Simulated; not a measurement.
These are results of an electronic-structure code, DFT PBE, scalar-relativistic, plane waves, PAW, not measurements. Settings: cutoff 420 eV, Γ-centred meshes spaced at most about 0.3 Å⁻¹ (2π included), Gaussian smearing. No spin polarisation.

All energies are static (0 K, no zero-point motion).

Compare these two cells of Ba2SrP2, each relaxed at this level.

A.

Space group Ibam (No. 72). a = 8.145 Å, b = 12.544 Å, c = 7.044 Å, α = 90.00°, β = 90.00°, γ = 90.00°
```tsv
atom	site	symmetry	x	y	z
Ba	8j	..m	0.6335	0.8532	0.5000
Sr	4a	222	0.0000	0.0000	0.2500
P	8j	..m	0.2469	0.8890	0.5000
```

B.

Space group P2_1/m (No. 11). a = 8.491 Å, b = 4.756 Å, c = 9.557 Å, α = 90.00°, β = 93.77°, γ = 90.00°
```tsv
atom	site	symmetry	x	y	z
Ba	2e	m	0.6215	0.2500	0.8806
Ba	2e	m	0.7880	0.7500	0.4304
Sr	2e	m	0.9973	0.7500	0.8297
P	2e	m	0.7638	0.7500	0.0719
P	2e	m	0.8455	0.2500	0.6346
```

Problem. Which is lower in energy, and by how much?

Solution. They are level within the accuracy (2 meV/atom apart, with B the lower in these runs). A has space group Ibam (No. 72), 36.0 Å³/atom and a gap of 0.63 eV on its mesh; B has space group P2_1/m (No. 11), 38.5 Å³/atom and a gap of 0.94 eV. Counting P atoms around Ba and Sr (those within 1.25 times the shortest such distance or 1.15 times the sum of covalent radii; a plus sign parts nearer from farther groups), A has Ba 3+2, Sr 4 and B has Ba 4, Sr 5. In A, Ba has 2 P at 3.18 Å, 1 P at 3.38 Å, 2 P at 3.68 Å and 2 Sr at 3.92 Å; Sr has 4 P at 3.01 Å, 2 Sr at 3.52 Å and 4 Ba at 3.92 Å; P has 2 Sr at 3.01 Å, 2 Ba at 3.18 Å, 1 Ba at 3.38 Å and 2 Ba at 3.68 Å. In B, Ba on its first site is surrounded by 4 P at 3.12–3.33 Å, 2 Ba at 3.97 Å and 3 Sr at 4.03–4.12 Å; around Sr lie 5 P at 3.14–3.24 Å, 6 Ba at 3.97–4.12 Å and 2 Sr at 4.03 Å; P on its first site has 3 Sr at 3.14–3.23 Å and 4 Ba at 3.19–3.42 Å; 2 more sites not described. Origin: A, invented; B, invented, then shaken at random and relaxed again. The lowest form computed isn't among them: it has space group P3m1 (No. 156), 36.1 Å³/atom and lies 9 meV/atom below the best shown.

Kohn–Sham gaps at this level usually fall short of measured ones. Cells relaxed within their symmetry can be saddle points. Some types were kept out of the candidates beforehand, so the set may lack a known form.
